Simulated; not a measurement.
SmNb: a bulk modulus from differences

The structure comes from a generated guess, relaxed at this level; another structure or a mixture of phases may lie lower.

These are results of an electronic-structure code, DFT PBE, scalar-relativistic, plane waves, PAW, and for the lanthanide a 4f-in-core norm-conserving potential, not measurements. Cutoff 690 eV, Γ-centred 10×10×6 mesh (4-atom cell), Gaussian smearing of 0.10 eV, no spin polarisation.

```cif
data_structure
_symmetry_space_group_name_H-M 'P4/nmm:1'
_symmetry_Int_Tables_number 129
_cell_length_a 3.5170
_cell_length_b 3.5170
_cell_length_c 8.2498
_cell_angle_alpha 90.000
_cell_angle_beta 90.000
_cell_angle_gamma 90.000
_cell_volume 102.04
loop_
_atom_site_label
_atom_site_type_symbol
_atom_site_symmetry_multiplicity
_atom_site_Wyckoff_symbol
_atom_site_fract_x
_atom_site_fract_y
_atom_site_fract_z
_atom_site_occupancy
Sm1 Sm 2 c 0.50000 0.00000 0.82533 1
Nb1 Nb 2 c 0.50000 0.00000 0.42123 1
```

The cell was set to several volumes, with shape and atoms relaxed at each where symmetry leaves them free. Pressure is positive in compression, and energies count from the lowest row. No row has a gap on its mesh.

```tsv
row	V (Å³/atom)	P (GPa)	ΔE (meV/atom)
1	22.449	8.40	73.6
2	23.214	5.93	39.5
3	23.980	?	?
4	24.745	1.71	3.8
5	25.510	0.00	0.0
6	26.276	-1.38	3.7
7	27.041	-2.31	12.9
8	28.061	-3.29	30.8
```

Task: Find B = −V·ΔP/ΔV from rows 4 and 6 and from rows 1 and 2, and from the two its slope B′ and its value B0 at zero pressure.

Result: Rows 4 and 6 give −(24.745 + 26.276)/2 × (-1.38 − (1.71))/(26.276 − 24.745) = 51.5 GPa at a mean pressure of 0.17 GPa. Rows 1 and 2 give −(22.449 + 23.214)/2 × (5.93 − (8.40))/(23.214 − 22.449) = 73.7 GPa at a mean pressure of 7.17 GPa. So B′ = (73.7 − 51.5)/(7.17 − (0.17)) = 3.17 and B0 = 51.5 − 3.17 × (0.17) = 51.0 GPa. A third-order Birch–Murnaghan fit to all the energies gives B0 = 48.0 GPa and B′ = 5.6.

Task: Estimate the pressure and energy of row 3.

Result: From row 5, V0 = 25.510 × (1 + (0.00)/51.0) = 25.510 Å³/atom. Murnaghan's form P = (B0/B′)·[(V0/V)^B′ − 1] gives (51.0/3.17) × [(25.510/23.980)^3.17 − 1] = 3.48 GPa; the computed pressure is 3.72 GPa, so the estimate is off by -0.24 GPa. The work of compression from row 4, with the mean of the two pressures, gives ΔE = 3.8 + (3.48 + 1.71)/2 × (24.745 − 23.980)/160.2 × 1000 = 16.2 meV/atom (1 eV/Å³ = 160.2 GPa); the computed value is 16.6 meV/atom.

Trial moments died out on the coarse mesh, so the last step has no spin; another magnetic start might hold. All volumes keep the k mesh of the relaxed cell. A later test with randomly moved atoms came back to the same energy, though modes that don't fit the test's cell weren't probed.

The lanthanide is trivalent by construction, without f bands, f moments or other valences.

Wall times with 4 atoms in the input, where recorded: PBE single point, 28 s; PBE cell relaxation (2 runs), 51 to 94 s each; PBE fixed-volume relaxation (7 runs), 1.7 to 2.8 min each. They ran on one thread of Arm Neoverse V2. Launch command: `dft run input.yaml --threads 1 --pin off --max-ram 2816MiB --backend cpu --events-out ev --progress --plain --runs-dir out`. Each time covers all that its run computed. The hosts were shared, so the times are rough. The program was a development build.
